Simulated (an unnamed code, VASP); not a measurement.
**One calculation of Au, two programs**

Contents of INCAR:

```
PREC = Accurate
ENCUT = 600
EDIFF = 1E-6
ISMEAR = 0
SIGMA = 0.1
LREAL = F
LASPH = T
NELM = 100
ALGO = Normal
ISIF = 3
LWAVE = F
LCHARG = F
GGA = PE
IBRION = 2
NSW = 90
EDIFFG = -0.04
```

Contents of KPOINTS:

```
Automatic mesh
0
Gamma
  6 6 8
```

File POSCAR:

```
Au
1.0
    2.6620712700      0.0000000000      0.0000000000
    0.0000000000      2.6620712700      0.0000000000
    0.0000000000      0.0000000000      2.3724807900
Au
1
Direct
    0.5000000000      0.5000000000      0.5000000000
```

Input for the unnamed code:

```yaml
crystal:
  lattice:
    - [2.66207127, 0.0, 0.0]
    - [0.0, 2.66207127, 0.0]
    - [0.0, 0.0, 2.37248079]
  atoms:
    - { symbol: Au, position: [0.5, 0.5, 0.5] }
basis:
  ecutwfc: 420
kpoints:
  mp_grid: { grid: [6, 6, 8] }
hamiltonian:
  xc: pbe
scf:
  occupations: { method: gaussian, width: 0.1 }
  lower_state_search: "off"
output:
  forces: true
  stress: true
  eigenvalues: true
relax:
  adjacent_minimum: "off"
  f_tol: 0.04
  max_steps: 70
  cell: { stress_tol: 0.4 }
```

Alike in both runs: task relaxation of cell and atoms; functional PBE; k mesh 6 × 6 × 8; occupations gaussian, width 0.1 eV; no spin polarisation.

|  | VASP | unnamed code |
| --- | --- | --- |
| version | VASP 6.6.1 | unnamed code |
| potentials or method | VASP PAW PBE potentials, release 64 (Au) | scalar-relativistic, plane waves, PAW |
| plane-wave cutoff (eV) | 600 | 420 |
| valence electrons in the cell | 11 | 19 |

The unnamed code gave:

* gap on the k mesh at the Fermi level, each at its own relaxed structure (eV): none
* relaxed volume (Å³/atom): 20.68
* relaxed cell length with the largest relative difference (Å): 2.749
* energy change over the relaxation (meV/atom): -715

Question: What did VASP give for the same quantities?

Answer: gap on the k mesh at the Fermi level, each at its own relaxed structure (eV): none; relaxed volume (Å³/atom): 20.67; relaxed cell length with the largest relative difference (Å): 2.751; energy change over the relaxation (meV/atom): -707.

A gap of «none» marks a metal or a gap that the smearing closes. The two sets of potentials don't hold the same shells in valence.

Caveats: the k mesh is coarse (spacing up to 0.39 Å⁻¹), so the values aren't converged; the volume moved by over 15 % (VASP). Spin-orbit coupling is left out, which matters for the levels of Au.

Run times:

|  | unnamed code | VASP |
| --- | --- | --- |
| wall time | 16 s | not given |
| run on | 1 thread | 1 core |
| processor | Intel Xeon at 2.5 GHz (Skylake/Cascade Lake) | Intel Xeon 6975P-C (Granite Rapids) |
| launch command | `dft run input.yaml --threads 1 --pin off --max-ram 2560MiB --backend cpu --events-out ev --progress --plain --runs-dir out` | `mpirun -np 1 vasp_std > vasp.out` |

Each run was timed once on a host shared with other jobs, which can slow it. The unnamed code's time covers its whole relaxation, of 8 steps. The unnamed code was a development build.
